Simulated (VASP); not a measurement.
Crystal: Ba2ZnOsO6.

```
Os Zn Ba O
1.0
     0.00000    4.00317    4.00317
     4.00317    0.00000    4.00317
     4.00317    4.00317    0.00000
Os Zn Ba O
1 1 2 6
Direct
  0.00000 0.00000 0.00000
  0.50000 0.50000 0.50000
  0.25000 0.25000 0.25000
  0.75000 0.75000 0.75000
  0.76479 0.23521 0.23521
  0.23521 0.76479 0.76479
  0.23521 0.76479 0.23521
  0.76479 0.23521 0.76479
  0.23521 0.23521 0.76479
  0.76479 0.76479 0.23521
```

The cell was built by a generator and needn't be a form met in nature.

Base run:

* Program: VASP 6.6.1
* Functional: PBE
* Potentials or basis: VASP PAW PBE potentials, release 64 (Os, Zn, Ba_sv, O)
* Cutoff: 520 eV
* k mesh: 5 × 5 × 5
* Occupations: fermi-dirac, width 0.084 eV
* Spin: no spin polarisation

Its results: band gap on the k mesh none (metal or under the smearing width); pressure 15.3 GPa; largest force 1.913 eV/Å.

Task: The run is repeated on the same cell with these changes: spin from no spin polarisation to collinear spin, typed start; further incar settings from ALGO = Fast; EDIFF = 1e-06; NBANDS = 49 to ALGO = Normal; EDIFF = 1e-07; NBANDS = 53. What comes out?

Result: Band gap on the k mesh none (metal or under the smearing width); pressure 15.8 GPa; net moment 1.91 μB per cell; site moments Os +1.19; Zn +0.00; Ba +0.02; O +0.08 μB; largest force 1.964 eV/Å.

Caveats: so large a pressure means that the cell lies far from this level's equilibrium, or that cutoff or potentials fall short; forces of over 1 eV/Å show positions far from the minimum, so gaps and moduli don't describe the material at rest.

Time and hardware: of two timed runs behind this (PBE single point; inputs of 10 atoms), the shorter took 1.7 min of wall time and the longer 2.6 min, on one MPI rank of Intel Xeon Platinum 8488C (Sapphire Rapids). Launch command: `mpirun -np 1 vasp_std > vasp.out`. The hosts were shared, so the times are rough.
